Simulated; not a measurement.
# What a trial cell of K relaxes into

The calculation used an electronic-structure code, DFT PBEsol, scalar-relativistic, plane waves, PAW. Cutoff 420 eV, Γ-centred k mesh, Gaussian smearing, no spin polarisation in the final step.

K was placed on the alpha-mercury structure type (R-3m, No. 166), at a guessed volume.

```yaml
crystal:
  lattice:
    - [2.54376, 1.46864, 3.28483]
    - [-2.54376, 1.46864, 3.28483]
    - [0.00000, -2.93728, 3.28483]
  atoms:
    - { symbol: K, position: [0.00000, 0.00000, 0.00000] }
```

Cell and atoms relax at zero pressure; the relaxation can't lower the symmetry of the start.

**Question.** Describe the relaxed structure.

**Answer.** It ends in Fm-3m (No. 225). The result has the fcc structure. Conventional cell: a = 6.570 Å. Around K lie 12 K at 4.65 Å.

Space group Fm-3m (No. 225). a = 6.570 Å, b = 6.570 Å, c = 6.570 Å, α = 90.00°, β = 90.00°, γ = 90.00°
```
atom site symmetry x y z
   K    4a m-3m  0.0000  0.0000  0.0000
```

**Question.** What are its volume, density and gap?

**Answer.** The volume per atom is 70.88 Å³, the density is 0.92 g/cm³ and the gap on the 15×15×15 mesh is 0 eV (a metal).

The final run used a 15×15×15 mesh on its 1-atom cell and 0.10 eV smearing. Symmetry constrained the relaxation, so the result can be a saddle point.

Wall time of the runs: PBEsol single point, 2.5 s; PBEsol cell relaxation, 2.8 min. They ran on one thread (processor not recorded). Each time covers all that its run computed. The program was a development build.
